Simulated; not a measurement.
Computed with DFT PBE, scalar-relativistic, plane waves, PAW. All cells share a 420 eV cutoff and Γ-centred k meshes spaced at most about 0.3 Å⁻¹ (about 0.25 or finer for metals, 2π included). No spin polarisation.

Temperature and zero-point effects are left out.

Question: Order these relaxed structures of Hf3Ta2F by energy, lowest first, with the energy over the lowest of them.
1.

```
Hf Ta F
1.0
     4.97967    0.00000    0.00000
    -2.48983    4.31252    0.00000
     0.00000    0.00000    5.43057
Hf Ta F
3 2 1
Direct
  0.00000 0.00000 0.00000
  0.33333 0.66667 0.50000
  0.33333 0.66667 0.00000
  0.66667 0.33333 0.76175
  0.66667 0.33333 0.23825
  0.00000 0.00000 0.50000
```

2.

```
Hf Ta F
1.0
     2.99574    0.00000    0.00000
     0.00000    2.99574    0.00000
     0.00000    0.00000   12.62065
Hf Ta F
3 2 1
Direct
  0.50000 0.50000 0.15000
  0.50000 0.50000 0.50000
  0.50000 0.50000 0.85000
  0.00000 0.00000 0.31713
  0.00000 0.00000 0.68287
  0.00000 0.00000 0.00000
```

Answer: 2 (0 meV/atom), 1 (356 meV/atom). Forms: cell 2 P4/mmm; cell 1 P-6m2. Counting Hf or Ta atoms around F (for each partner element, those within 1.25 times its shortest distance or 1.15 times the sum of covalent radii, where it is the nearest in units of that sum or under 1.3; the shortest distance is added where it exceeds 1.18 times the sum of covalent radii): cell 2 has F 8 from 2.8 Å; cell 1 has F 5. Both come from invented guesses. The lowest form computed isn't among them: it has space group P-3m1 (No. 164), 18.6 Å³/atom and lies 49 meV/atom below the best shown.

Spin–orbit coupling, which can matter for Hf and Ta, is left out. A magnetic state wasn't ruled out in cells without spin, among them P4/mmm, P-6m2. Cells relaxed within their symmetry can be saddle points. Some structure types and database cells were kept out of the candidates from the start, so a known form may be missing.
